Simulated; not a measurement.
Level of theory: DFT PBE, scalar-relativistic, plane waves, PAW. Cutoff 420 eV, Γ-centred meshes of about 0.25 Å⁻¹ or finer for metals and 0.3 Å⁻¹ for insulators (2π included), Gaussian smearing. No spin polarisation.

Relaxed structures of Sn3O2, with energies over the first row. Coordination counts O atoms around Sn (those within 1.25 times the shortest such distance or 1.15 times the sum of covalent radii; a plus sign parts nearer from farther groups; the shortest distance is added where it is long for a bond; a slash parts the counts of unlike sites).

```
#    form                sites  V (Å³/atom)       coordination  ΔE (meV/atom)
1  P4/nmm  Sn 2c, 2c, 2c; O 4f         21.2  Sn 4/4 from 4.3 Å              0
2  I4/mmm      Sn 4e, 2a; O 4d         19.1  Sn 4/8 from 3.9 Å             98
```

A further structure, relaxed alike:

```cif
data_structure
_symmetry_space_group_name_H-M 'P-4m2'
_symmetry_Int_Tables_number 115
_cell_length_a 3.7491
_cell_length_b 3.7491
_cell_length_c 7.9395
_cell_angle_alpha 90.000
_cell_angle_beta 90.000
_cell_angle_gamma 90.000
_cell_volume 111.59
loop_
_atom_site_label
_atom_site_type_symbol
_atom_site_symmetry_multiplicity
_atom_site_Wyckoff_symbol
_atom_site_fract_x
_atom_site_fract_y
_atom_site_fract_z
_atom_site_occupancy
Sn1 Sn 2 g 0.50000 0.00000 0.84793 1
Sn2 Sn 1 d 0.00000 0.00000 0.50000 1
O1 O 1 a 0.00000 0.00000 0.00000 1
O2 O 1 b 0.50000 0.50000 0.00000 1
```

Q: Where does it fall in the ranking, and at what energy?

A: It is the highest, 124 meV/atom above row 1, with space group P-4m2 (No. 115) and 22.3 Å³/atom. Counting O atoms around Sn, this cell has Sn 4/2+8 from 4.0 Å and row 1 has Sn 4/4 from 4.3 Å. Sn on a site of symmetry 2mm has 4 O at 2.23 Å and 2 Sn at 3.34 Å; Sn on a site of symmetry -4m2 is surrounded by 4 Sn at 3.34 Å, 4 Sn at 3.75 Å and 2 O at 3.97 Å; O on its first site is surrounded by 4 Sn at 2.23 Å, 4 O at 2.65 Å, 4 O at 3.75 Å and 2 Sn at 3.97 Å; O on its second site has 4 Sn at 2.23 Å and 4 O at 2.65 Å.

The k mesh leaves some 4 meV/atom of noise in the energy of each metallic cell. No dispersion correction is applied, so the spacing and binding between layers, chains or molecules are poorly described (P4/nmm), and this can change margins and order among such cells. Row 1 has imaginary phonons (to 66i cm⁻¹ on its k mesh, which matters in a metal), so it may be a saddle point. Other cells relaxed within their symmetry can be saddle points.

Wall-clock times, where recorded: PBE cell relaxation (3 runs, 5 to 10 atoms), 59 s to 3.7 min each on one thread; PBE phonon run, 20 min on 3 threads. They ran on Arm Neoverse V2. Launch command of the longest: `dft run input.yaml --threads 3 --pin off --max-ram 7680MiB --backend cpu --events-out ev --progress --plain --runs-dir out`. Each time covers all that its run computed. The hosts were shared, so the times are rough. The program was a development build.
